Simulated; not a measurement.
Input

```yaml
crystal:
  lattice:
    - [0.0, 5.2144895729, 5.2144895729]
    - [5.2144895729, 0.0, 5.2144895729]
    - [5.2144895729, 5.2144895729, 0.0]
  atoms:
    - { symbol: Rb, position: [0.125, 0.125, 0.125] }
    - { symbol: Rb, position: [0.875, 0.875, 0.875] }
hamiltonian:
  xc: r2scan0
  pseudopotentials:
    kind: paw
    paw:
      Rb: "pseudopotentials/Rb.paw"
basis:
  ecutwfc: 500
  fft_grid_basis: typed
kpoints:
  mp_grid: { grid: [3, 3, 3], shift: [0, 0, 0] }
magnetization:
  spin_polarized: false
scf:
  occupations: { method: fermi_dirac, width: 0.1 }
output:
  write_density: true
  write_potential: true
  elf: true
  volumetric_format: npy
```

and its output:

```
Engine: dft, aarch64-unknown-linux-gnu
Pseudopotentials: kind: paw
Pseudopotential: Rb, paw, valence charge 9, recommended cutoff 500 eV (meta_gga) 
Functional definition: r2SCAN0
  parameter a = 0.25
  parameter k0 = 0.174
  parameter k1 = 0.065
  parameter a1 = 4.9479
  exchange = (1 - a)*r2scan_x(k0 = k0, k1 = k1, a1 = a1) + a*exact_x
  correlation = r2scan_c
Crystal: 2 atoms, lattice volume = 283.573 Å³
Basis set: ecut = 500 eV, 7239 PW (Γ), exchange–correlation on 216×216×216 points (64 copies of the dense FFT grid, shifted against one another)
Bands: 13, of which v1, the nominal top of the filled ones, is band 9 counted from 1 (8 counted from 0)
Symmetry: 48 space group operations
Space group: Fd-3m (ITA 227), of the structure as read, at distance tolerance 6.6e-5 Å
k-points: 4 of 27
Non-local potential: Rb, projectors of the file, l = 0: 3, l = 1: 2, l = 2: 2
PAW form: soft (Blöchl's): semilocal exchange-correlation on the pseudo side does not see the compensation charge
PAW frozen core: Rb, regenerated for the run's functional, and the local potential with it (the file was generated under x = pbe(κ = 0.804, μ = 0.2195149727645171), c = pbe(β = 0.06672455060314922))
PAW one-centre angular grid: Rb, 302 points (default); XC on 160 Gauss nodes
Initial density: superposition of atomic densities (neutral atoms: chi_scale 0, normalization atom), corrected by the library's trained network
Initial wavefunctions: pseudopotential atomic-orbital guess
Functional: x = r2scan, c = r2scan; τ floored in thin density (d = 2e-4 eV/Å³), warm-up for x = 0.75 r2scan + 0.25 exact, c = r2scan; τ floored in thin density (d = 2e-4 eV/Å³)
SCF iter   1: F=—  HF=-6555.381526 eV  |F-HF|=—  |Δ(HF+E_count)|=         —  Δρ=2.04e-3  dr2=8.17e-3  dr2_τ=2.01e-3  ethr=1.77e-3  ⟨swp⟩=16.0  Hψ=337  notcnv=0  reapply=2
SCF iter   2: F=—  HF=-6555.388550 eV  |F-HF|=—  |Δ(HF+E_count)|=   7.02e-3  Δρ=1.10e-3  dr2=1.91e-3  dr2_τ=1.52e-4  ethr=4.54e-5  ⟨swp⟩=7.5  Hψ=156  notcnv=0
iter 3 solved again at ethr=1.76e-7 eV; its pass at ethr=1.06e-5 eV (dr2=3.17e-5 eV) is discarded
SCF iter   3: F=—  HF=-6555.391369 eV  |F-HF|=—  |Δ(HF+E_count)|=   2.82e-3  Δρ=9.77e-5  dr2=3.59e-5  dr2_τ=9.12e-6  ethr=1.76e-7  ⟨swp⟩=4.5  Hψ=240  notcnv=0
SCF iter   4: F=—  HF=-6555.391449 eV  |F-HF|=—  |Δ(HF+E_count)|=   8.04e-5  Δρ=1.62e-5  dr2=2.84e-6  dr2_τ=5.46e-7  ethr=1.76e-7  ⟨swp⟩=4.0  Hψ=133  notcnv=0
SCF iter   5: F=—  HF=-6555.391454 eV  |F-HF|=—  |Δ(HF+E_count)|=   4.83e-6  Δρ=8.30e-6  dr2=1.09e-7  dr2_τ=5.37e-8  ethr=1.58e-8  ⟨swp⟩=4.5  Hψ=133  notcnv=0
SCF iter   6: F=—  HF=-6555.391454 eV  |F-HF|=—  |Δ(HF+E_count)|=   4.07e-7  Δρ=1.06e-6  dr2=1.32e-9  dr2_τ=1.43e-9  ethr=6.07e-10  ⟨swp⟩=5.2  Hψ=145  notcnv=0
SCF iter   7: F=-6555.391454 eV  HF=-6555.391454 eV  |F-HF|=8.73e-11  |Δ(HF+E_count)|=   4.97e-9  Δρ=2.70e-7  dr2=1.06e-10  dr2_τ=6.78e-11  ethr=7.35e-12  ⟨swp⟩=4.8  Hψ=139  notcnv=0
SCF 1 converged in 7 iterations: F = -6555.391454 eV  dr2 = 1.06e-10
Initial density: handed on by an earlier stage of this run
Initial wavefunctions: those handed on with the density
Functional: x = 0.75 r2scan + 0.25 exact, c = r2scan; τ floored in thin density (d = 2e-4 eV/Å³)
Exchange kernel: α = 0.2500, full range, Wigner–Seitz truncation, v(0) = 13466.8157 eV·Å³, q-mesh 3×3×3, nearest image of the exchange supercell L = 22.12 Å, pair-density grid 30×30×30, without the augmentation charges, whose exchange is taken in its separable form by FFT convolution over the k-point mesh (sized by the pseudopotential files, 45×45×45 at the most)
Frozen-core exchange: fock
iter 1 solved again at ethr=6.25e-7 eV; its pass at ethr=1.00e-1 eV (dr2=1.13e-4 eV) is discarded
SCF iter   1: F=—  HF=-6554.872594 eV  |F-HF|=—  |Δ(HF+E_count)|=         —  Δρ=2.64e-4  dr2=4.63e-5  dr2_τ=1.53e-4  ethr=6.25e-7  ⟨swp⟩=10.2  Hψ=356  notcnv=0
SCF iter   2: F=—  HF=-6554.872654 eV  |F-HF|=—  |Δ(HF+E_count)|=   5.96e-5  Δρ=1.31e-4  dr2=1.58e-5  dr2_τ=5.91e-6  ethr=2.34e-7  ⟨swp⟩=3.5  Hψ=101  notcnv=0
SCF iter   3: F=—  HF=-6554.872667 eV  |F-HF|=—  |Δ(HF+E_count)|=   1.29e-5  Δρ=4.87e-6  dr2=3.54e-4  dr2_τ=1.51e-8  ethr=6.44e-8  ⟨swp⟩=3.5  Hψ=115  notcnv=0
SCF iter   4: F=—  HF=-6554.874290 eV  |F-HF|=—  |Δ(HF+E_count)|=   1.62e-3  Δρ=1.85e-5  dr2=3.62e-5  dr2_τ=1.74e-8  ethr=1.19e-9  ⟨swp⟩=7.8  Hψ=246  notcnv=0
Mixer restart at iter 4: flushing history
SCF iter   5: F=—  HF=-6554.874382 eV  |F-HF|=—  |Δ(HF+E_count)|=   9.12e-5  Δρ=1.88e-5  dr2=1.12e-5  dr2_τ=4.34e-8  ethr=1.19e-9  ⟨swp⟩=6.5  Hψ=191  notcnv=0
SCF iter   6: F=—  HF=-6554.874397 eV  |F-HF|=—  |Δ(HF+E_count)|=   1.57e-5  Δρ=1.15e-5  dr2=3.27e-6  dr2_τ=8.33e-9  ethr=1.19e-9  ⟨swp⟩=5.5  Hψ=170  notcnv=0
SCF iter   7: F=-6554.874402 eV  HF=-6554.874402 eV  |F-HF|=2.96e-9  |Δ(HF+E_count)|=   4.66e-6  Δρ=1.36e-6  dr2=1.81e-8  dr2_τ=1.22e-9  ethr=1.19e-9  ⟨swp⟩=5.2  Hψ=167  notcnv=0
SCF 2 converged in 7 iterations: F = -6554.874402 eV  dr2 = 1.81e-8
hybrid outer 1: dexx = +2.281e-3 eV, tail = 1.43e-6 eV
Exchange kernel: α = 0.2500, full range, Wigner–Seitz truncation, v(0) = 13466.8157 eV·Å³, q-mesh 3×3×3, nearest image of the exchange supercell L = 22.12 Å, pair-density grid 30×30×30, without the augmentation charges, whose exchange is taken in its separable form by FFT convolution over the k-point mesh (sized by the pseudopotential files, 45×45×45 at the most)
Frozen-core exchange: fock
SCF iter   1: F=—  HF=-6554.874433 eV  |F-HF|=—  |Δ(HF+E_count)|=         —  Δρ=1.09e-5  dr2=8.00e-8  dr2_τ=1.01e-7  ethr=3.99e-8  ⟨swp⟩=7.0  Hψ=187  notcnv=0
SCF iter   2: F=-6554.874433 eV  HF=-6554.874433 eV  |F-HF|=1.14e-10  |Δ(HF+E_count)|=   1.16e-9  Δρ=5.48e-6  dr2=2.03e-8  dr2_τ=3.77e-9  ethr=4.36e-10  ⟨swp⟩=3.2  Hψ=100  notcnv=0
SCF 3 converged in 2 iterations: F = -6554.874433 eV  dr2 = 2.03e-8
hybrid outer 2: dexx = +4.512e-8 eV, tail = 5.73e-8 eV, Δε = 2.09e-4 eV (about 4.25e-5 eV left of the loop's levels)
hybrid SCF converged: 2 outer / 9 inner (+7 warm-up), last move |dexx| = 4.51e-8 eV, tail = 5.73e-8 eV
Stability not checked: this state was not tested for a lower state beside it, because the functional holds exact exchange (a hybrid, or Hartree-Fock), whose exchange loop this test does not read (fock_operator; see scf.lower_state_search)
Free energy (F): -6554.874433 eV
Frozen-core exchange: fock
Harris-Foulkes:  -6554.874433 eV  (|F-HF|=1.14e-10)
Internal energy: -6554.868631 eV  (E = F + TS)
E sigma→0 (E₀):  -6554.871532 eV
Entropy (-TS):   -0.005802 eV (-2.901 meV/atom)
Fermi energy:    0.638729 eV
--- Per-component energies (eV) ---
  E_band       = -311.595892
  E_kinetic    = 381.063935
  E_local      = -1673.665229  (includes V_loc(G=0)·N_el)
  E_nonlocal   = 344.994819
  E_hartree    = 510.139666
  E_xc         = -189.799609
  E_vxc        = -225.198955  (∫ρ·V_xc dr)
  E_exx        = -45.877320  (= α·E_x^exact, valence–valence)
  E_paw        = -5278.382982  (= ΣΔE_a)
  E_vpaw       = -78.140781  (= ΣTr[D̂ρ^β])
  E_aug_tail   = -0.000001  (compensation charges beyond the density's cutoff)
  E_vtau       = 10.825793  (kinetic-family band-sum trace: ∫τ·v_τ [+ j·A + Jᵃ·Aᵃ] dr)
  E_ewald      = -602.456526
  E_core_change = -0.885385  (= ΣΔE_core)
  E_smearing   = -0.005802  (= −TS)
  E_closure    = -0.000000  (closes the sum)
  Σ components = -6554.874433   (vs F -6554.874433, Δ=0.00e0)
--- Band table (eV) ---
  k-point 0: bands = ["-32.5503", "-32.5375", "-15.0821", "-15.0821", "-15.0821", "-15.0059", "-15.0059", "-15.0059", "-1.6657", "3.2968", "3.2968", "3.2968"]
  k-point 1: bands = ["-32.5481", "-32.5397", "-15.0887", "-15.0887", "-15.0820", "-15.0085", "-14.9997", "-14.9997", "-0.9514", "1.4647", "3.0146", "3.0146"]
  k-point 2: bands = ["-32.5471", "-32.5407", "-15.0957", "-15.0957", "-15.0643", "-15.0265", "-14.9929", "-14.9929", "-0.6709", "2.0798", "2.4037", "2.4875"]
  k-point 3: bands = ["-32.5455", "-32.5423", "-15.1012", "-15.0952", "-15.0604", "-15.0305", "-14.9935", "-14.9884", "0.1088", "1.1874", "1.3690", "2.6211"]
  guard bands above this table: 1 of the run's 13 bands, where the rule asks 2: the bands that hold charge and the lowest empty level above them stay in the table. The solve was not asked for them (output.publish_guard_bands: true or output.eigenvalues: true publishes all)
```

Launched by

```sh
dft run input.yaml --threads 4 --pin off --max-ram 8192MiB --backend cpu --events-out ev --progress --plain --runs-dir out
```

On 4 threads of Arm Neoverse N1 (shared host) this took about 31 s of wall time and 110 s of CPU time, with 1.3 GiB at the peak.
